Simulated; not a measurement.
## Calculated with an electronic-structure code: YB$_{2}$, settings compared

Launch command:

```bash
dft run input.yaml --threads 1 --pin off --max-ram 2560MiB --backend cpu --events-out ev --progress --plain --runs-dir out
```

The input file (plane waves):

```yaml
crystal:
  lattice:
    - [3.375951, 0.0, 0.0]
    - [-1.687975, 2.923659, 0.0]
    - [0.0, 0.0, 3.784505]
  atoms:
    - { symbol: B, position: [0.3333, 0.6667, 0.5] }
    - { symbol: B, position: [0.6666, 0.3333, 0.5] }
    - { symbol: "Y", position: [0.0, 0.0, 0.0] }
  symmetry: { tolerance: 0.0003 }
kpoints:
  mp_grid: { grid: [6, 6, 5], shift: [0, 0, 0] }
magnetization:
  spin_polarized: false
scf:
  occupations: { method: fermi_dirac }
hamiltonian:
  pseudopotentials: { kind: paw }
  xc: r2scan
basis:
  ecutwfc: 500
output:
  forces: true
  stress: true
  eigenvalues: true
```

Origin of the cell: a known structure type with other elements, at an estimated volume, so it need not be a known compound.

The smearing width isn't typed, so it takes its default of 0.1 eV.

Output of this run (shortened):

```
SCF iter   1: F=—  HF=-4174.611266 eV  Δρ=5.56e-3  dr2=1.10e-2  dr2_τ=1.69e-1
SCF iter   2: F=—  HF=-4174.699912 eV  Δρ=4.61e-3  dr2=9.12e-3  dr2_τ=6.35e-5
SCF iter   3: F=—  HF=-4174.700204 eV  Δρ=1.54e-3  dr2=7.82e-4  dr2_τ=1.50e-4
SCF iter   4: F=—  HF=-4174.700224 eV  Δρ=6.07e-4  dr2=2.26e-4  dr2_τ=6.16e-6
SCF iter   5: F=—  HF=-4174.700225 eV  Δρ=1.05e-4  dr2=2.43e-6  dr2_τ=3.31e-7
SCF iter   6: F=—  HF=-4174.700232 eV  Δρ=8.67e-5  dr2=4.78e-6  dr2_τ=6.63e-8
SCF iter   7: F=-4174.700232 eV  HF=-4174.700232 eV  Δρ=1.21e-5  dr2=7.84e-8  dr2_τ=1.56e-9
the search or the solves at the SCF's close seem to have found levels that the self-consistency loop had missed (the run counts 2). By its estimate they hold under 1e-12 electrons; where the […]
SCF 1 converged in 7 iterations: F = -4174.700232 eV  dr2 = 7.84e-8
SCF converged after 7 iterations
Free energy (F): -4174.700232 eV
Harris-Foulkes:  -4174.700232 eV  (|F-HF|=7.47e-10)
Internal energy: -4174.660747 eV  (E = F + TS)
E sigma→0 (E₀):  -4174.680489 eV
Entropy (-TS):   -0.039485 eV (-13.162 meV/atom)
Fermi energy:    11.648413 eV
--- Per-component energies (eV) ---
  E_band       = -56.468686
  E_kinetic    = 400.616684
  E_local      = -499.157900  (includes V_loc(G=0)·N_el)
  E_nonlocal   = 71.215515
  E_hartree    = 157.633598
  E_xc         = -231.512188
  E_vxc        = -305.046213  (∫ρ·V_xc dr)
  E_paw        = -3001.559949  (= ΣΔE_a)
  E_vpaw       = -55.087517  (= ΣTr[D̂ρ^β])
  E_aug_tail   = 0.000000  (compensation charges beyond the density's cutoff)
  E_vtau       = 15.722247  (kinetic-family band-sum trace: ∫τ·v_τ [+ j·A + Jᵃ·Aᵃ] dr)
  E_ewald      = -1071.705670
  E_core_change = -0.190838  (= ΣΔE_core)
  E_smearing   = -0.039485  (= −TS)
  Σ components = -4174.700232   (vs F -4174.700232, Δ=0.00e0)
--- Forces (eV/Å), atoms counted from 1 ---
  atom   1  B      0.000000    -0.000000     0.000000
  atom   2  B      0.000000     0.000000     0.000000
  atom   3  Y     -0.000000     0.000000     0.000000
  max |Σ_I F_I| component: 3.70e-17 eV/Å
--- Stress (GPa, compression-positive) ---
       -8.243198       0.000000       0.000000
        0.000000      -8.243198       0.000000
        0.000000       0.000000       4.821113
  P = ⅓ Tr σ = -3.8884 GPa (-38.884 kbar)
```

The same input was run again with these changes:

1. `basis.ecutwfc` 500 → "58.8 Ry"; `scf.occupations.method` fermi_dirac → gaussian; `scf.occupations.width` default → 0.3
2. `hamiltonian.hubbard` default → { sites: [{ species: "Y", l: d, u_eff: 2.0 }], double_counting: fll }; `hamiltonian.xc` r2scan → pbesol
3. `scf.mixing.preconditioner` default → local_kerker; `hamiltonian.hubbard` default → { sites: [{ species: "Y", l: d, u_eff: 6.0 }], double_counting: fll }
4. `scf.mixing` default → { algorithm: broyden, beta: 1.5, ndim: 1, preconditioner: none }; `scf.max_iter` default → 50

```json
{"run": "base", "end": "converged", "SCF iterations": "7", "P (GPa)": "-3.89", "max force component (eV/Å)": "0.000", "moment (μB)": "–", "ΔE(σ→0) (meV/atom)": "0"}
{"run": "1", "end": "converged", "SCF iterations": "7", "P (GPa)": "-3.90", "max force component (eV/Å)": "0.000", "moment (μB)": "–", "ΔE(σ→0) (meV/atom)": "-1.19"}
{"run": "2", "end": "converged", "SCF iterations": "7", "P (GPa)": "-5.84", "max force component (eV/Å)": "0.000", "moment (μB)": "–", "ΔE(σ→0) (meV/atom)": "–"}
{"run": "3", "end": "converged", "SCF iterations": "7", "P (GPa)": "3.71", "max force component (eV/Å)": "0.000", "moment (μB)": "–", "ΔE(σ→0) (meV/atom)": "–"}
{"run": "4", "end": "input refused", "SCF iterations": "0", "P (GPa)": "–", "max force component (eV/Å)": "–", "moment (μB)": "–", "ΔE(σ→0) (meV/atom)": "–"}
```

Energies are compared only where functional, datasets, charge and starting cell are the same.

Caveats of the base run: no moments, though an odd count or open d shells may carry them; the k mesh is coarse if the cell is a metal.

Run 1: wide smearing.

The base run ran for 1.9 s on 1 thread of Intel(R) Xeon(R) 6975P-C (Granite Rapids) (shared host), peak memory 0.49 GiB, from the program's own first density.
